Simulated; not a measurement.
**Infrared modes and screening in HgF2 (fluorite)**

Perturbation theory with PBEsol on the PBEsol cell, ground state and force constants on a 6×6×6 mesh. The values are computed, spin-unpolarised, and not measurements.

Space group Fm-3m (No. 225), cubic; conventional cell a = 5.539 Å, 14.16 Å³ an atom. Hg has 8 F at 2.40 Å; F has 4 Hg at 2.40 Å.

Space group Fm-3m (No. 225). a = 5.539 Å, b = 5.539 Å, c = 5.539 Å, α = 90.00°, β = 90.00°, γ = 90.00°

| atom | site | symmetry | x | y | z |
| --- | --- | --- | --- | --- | --- |
| Hg | 4a | m-3m | 0.0000 | 0.0000 | 0.0000 |
| F | 8c | -43m | 0.2500 | 0.7500 | 0.7500 |

Optical modes without the longitudinal term:
```
ω (cm⁻¹)  degeneracy  IR intensity, summed over the level ((D/Å)²/amu)
     186           3                                             16.17
     235           3                                              0.00
```

All optical modes at Γ are real, from 186 to 235 cm⁻¹ without the longitudinal term; this says nothing of other wave vectors. With the long-range field the highest mode reaches 321 cm⁻¹. By the program's warning the force constants, and with them frequencies and ε⁰, aren't converged on this mesh. Of the real levels 1 is infrared active, the strongest at 186 cm⁻¹.

The electronic dielectric tensor ε∞ is 3.95 in all directions. With the ions relaxed, ε⁰ is 11.8 in all directions. Born charges, averaged over directions: Hg +2.73, F -1.37 e.

With one polar mode in a cubic crystal the Lyddane-Sachs-Teller relation applies: (ω_LO/ω_TO)² = (320.9/185.6)² = 2.988, and ε⁰/ε∞ = 11.805/3.951 = 2.988. The refractive index √ε∞ is 1.99.

For comparison, on the r2SCAN cell the mean ε∞ is 3.40 with r2SCAN (ground state on 6×6×6; least gap 1.50 eV), 3.83 with PBE (ground state on 6×6×6; least gap 0.94 eV).

Spin-orbit coupling is left out; in compounds of Pb, Bi, Tl or Hg it can lower a gap by up to about 1 eV, split its edges or invert the bands.

Time and hardware: 8 timed runs behind this took 2.5 to 66 s of wall time each (median 20 s), on 2 threads of Arm Neoverse N1. Among them: PBE band structure (3 atoms), 2.5 s; r2SCAN single point (3 atoms), 4 s; PBEsol relaxation (3 atoms), 8 s; r2SCAN relaxation (3 atoms), 14 s; PBE relaxation (3 atoms), 27 s; PBEsol phonon run, 42 s. Launch command: `dft run input.yaml --threads 2 --pin off --max-ram 2211MiB --backend cpu --events-out ev --progress --plain --runs-dir out`. Each time covers all that its run computed. The hosts were shared, so the times are rough. The program was a development build.
